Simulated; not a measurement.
input.yaml

```yaml
crystal:
  lattice:
    - [4.5939755522, 0.0, 0.0]
    - [-2.2969877761, 3.9784995325, 0.0]
    - [0.0, 0.0, 2.5186132349]
  atoms:
    - { symbol: Mo, position: [0.0, 1.0, 1.0] }
    - { symbol: Mo, position: [0.3333333333, 0.6666666667, 0.5] }
    - { symbol: Mo, position: [0.6666666667, 0.3333333333, 0.5] }
hamiltonian:
  xc: lda
  pseudopotentials:
    kind: paw
    paw:
      Mo: "pseudopotentials/Mo.paw"
basis:
  ecutwfc: 420
  fft_grid_basis: typed
kpoints:
  mp_grid: { grid: [9, 9, 14], shift: [0, 0, 0] }
magnetization:
  spin_polarized: false
scf:
  occupations: { method: fermi_dirac, width: 0.1 }
  lower_state_search: "off"
output:
  stress: true
  write_density: true
  write_potential: true
  elf: true
  volumetric_format: npy
```

Terminal output

```
Warning: the record states the generating functional pbe (its physics header spells it `PBE`), which answers neither for hamiltonian.xc's functional nor for the lda family's — results may be inconsistent (PPs are generated against a specific XC)
Engine: dft, x86_64-unknown-linux-gnu
Pseudopotentials: kind: paw
Pseudopotential: Mo, paw, valence charge 14, recommended cutoff 420 eV (normal) 
Functional definition: SPW92
  exchange = slater_x
  correlation = pw_c
Crystal: 3 atoms, lattice volume = 46.033 Å³
Basis set: ecut = 420 eV, 915 PW (Γ)
Bands: 26, of which v1, the nominal top of the filled ones, is band 21 counted from 1 (20 counted from 0)
Symmetry: 24 space group operations
Space group: P6/mmm (ITA 191), of the structure as read, at distance tolerance 3.6e-5 Å
k-points: 96 of 1134
Non-local potential: Mo, projectors of the file, l = 0: 3, l = 1: 2, l = 2: 2, l = 3: 1
PAW form: soft (Blöchl's): semilocal exchange-correlation on the pseudo side does not see the compensation charge
PAW frozen core: Mo, regenerated for the run's functional, and the local potential with it (the file was generated under x = pbe(κ = 0.804, μ = 0.2195149727645171), c = pbe(β = 0.06672455060314922))
PAW one-centre angular grid: Mo, 590 points (default); XC on 64 Gauss nodes
Initial density: superposition of atomic densities (neutral atoms: chi_scale 0, normalization atom), corrected by the library's trained network
Initial wavefunctions: pseudopotential atomic-orbital guess
Functional: x = slater, c = lda
SCF iter   1: F=—  HF=-14527.437120 eV  |F-HF|=—  |Δ(HF+E_count)|=         —  Δρ=1.35e-2  dr2=1.61e-1  ethr=1.77e-3  ⟨swp⟩=5.0  Hψ=10016  notcnv=0
SCF iter   2: F=—  HF=-14527.431563 eV  |F-HF|=—  |Δ(HF+E_count)|=   5.56e-3  Δρ=9.82e-3  dr2=1.02e-1  ethr=3.83e-4  ⟨swp⟩=1.0  Hψ=3264  notcnv=0
SCF iter   3: F=—  HF=-14527.421119 eV  |F-HF|=—  |Δ(HF+E_count)|=   1.04e-2  Δρ=1.40e-3  dr2=3.72e-4  ethr=2.43e-4  ⟨swp⟩=1.7  Hψ=2741  notcnv=0
SCF iter   4: F=—  HF=-14527.420999 eV  |F-HF|=—  |Δ(HF+E_count)|=   1.20e-4  Δρ=4.37e-4  dr2=6.51e-5  ethr=8.85e-7  ⟨swp⟩=2.4  Hψ=4370  notcnv=0
SCF iter   5: F=—  HF=-14527.420983 eV  |F-HF|=—  |Δ(HF+E_count)|=   1.62e-5  Δρ=5.14e-5  dr2=1.21e-6  ethr=1.55e-7  ⟨swp⟩=2.3  Hψ=4271  notcnv=0
SCF iter   6: F=-14527.420983 eV  HF=-14527.420983 eV  |F-HF|=2.57e-8  |Δ(HF+E_count)|=   5.23e-8  Δρ=9.48e-6  dr2=3.59e-8  ethr=2.38e-10  ⟨swp⟩=8.7  Hψ=15923  notcnv=0
SCF 1 converged in 6 iterations: F = -14527.420983 eV  dr2 = 3.59e-8
SCF converged after 6 iterations
Free energy (F): -14527.420983 eV
Harris-Foulkes:  -14527.420983 eV  (|F-HF|=2.57e-8)
Internal energy: -14527.300381 eV  (E = F + TS)
E sigma→0 (E₀):  -14527.360682 eV
Entropy (-TS):   -0.120602 eV (-40.201 meV/atom)
Fermi energy:    21.086762 eV
--- Per-component energies (eV) ---
  E_band       = -153.069920
  E_kinetic    = 1330.017324
  E_local      = -2361.730684  (includes V_loc(G=0)·N_el)
  E_nonlocal   = 446.323706
  E_hartree    = 782.023114
  E_xc         = -548.524383
  E_vxc        = -687.646231  (∫ρ·V_xc dr)
  E_paw        = -9269.492721  (= ΣΔE_a)
  E_vpaw       = -444.079084  (= ΣTr[D̂ρ^β])
  E_aug_tail   = 0.000092  (compensation charges beyond the density's cutoff)
  E_ewald      = -4907.335277
  E_core_change = 1.418449  (= ΣΔE_core)
  E_smearing   = -0.120602  (= −TS)
  E_closure    = 0.000000  (closes the sum)
  Σ components = -14527.420983   (vs F -14527.420983, Δ=0.00e0)
--- Stress (GPa, compression-positive) ---
        0.464520       0.000000       0.000000
        0.000000       0.464520       0.000000
        0.000000       0.000000      -0.690011
  P = ⅓ Tr σ = 0.0797 GPa (0.797 kbar)
--- Band table (eV; the first three rows and the last of 96) ---
  k-point 0: bands = ["-39.8338", "-39.6079", "-39.4359", "-14.1219", "-14.1219", "-14.0509", "-14.0509", "-13.0997", "-13.0997", "-13.0465", "-12.7987", "-12.7046", "14.0073", "16.1996", "18.1426", "18.5446", "18.8431", "18.8431", "18.9092", "18.9092", "20.4831", "20.4831", "22.8985", "22.8985", "22.9831", "22.9831"]
  k-point 1: bands = ["-39.8184", "-39.5968", "-39.4230", "-14.1089", "-14.1089", "-14.0328", "-14.0328", "-13.1448", "-13.0965", "-13.0965", "-12.9037", "-12.8011", "14.1813", "16.4666", "18.4694", "18.7148", "18.7148", "18.8023", "18.8224", "18.8224", "20.5006", "20.5006", "22.7040", "22.7040", "22.9159", "22.9159"]
  k-point 2: bands = ["-39.7747", "-39.5658", "-39.3866", "-14.0726", "-14.0726", "-13.9811", "-13.9811", "-13.4144", "-13.1924", "-13.0885", "-13.0885", "-13.0668", "14.6605", "17.2101", "18.3242", "18.3242", "18.5590", "18.5590", "19.4171", "19.5812", "20.5655", "20.5655", "22.2002", "22.2002", "22.8289", "22.8289"]
  k-point 95: bands = ["-39.4932", "-39.2842", "-39.2842", "-14.9219", "-14.6810", "-14.6810", "-13.8539", "-13.5857", "-13.5857", "-13.4708", "-13.4708", "-12.9662", "15.5652", "17.2296", "17.2296", "17.8090", "17.8090", "18.6451", "20.1162", "20.1162", "20.8610", "20.8610", "20.9304", "24.5836", "25.0203", "25.4103"]
```

The run behind this (3 atoms in its input) needed 1.9 s (wall time) on 2 threads (processor not recorded). The program was a development build.
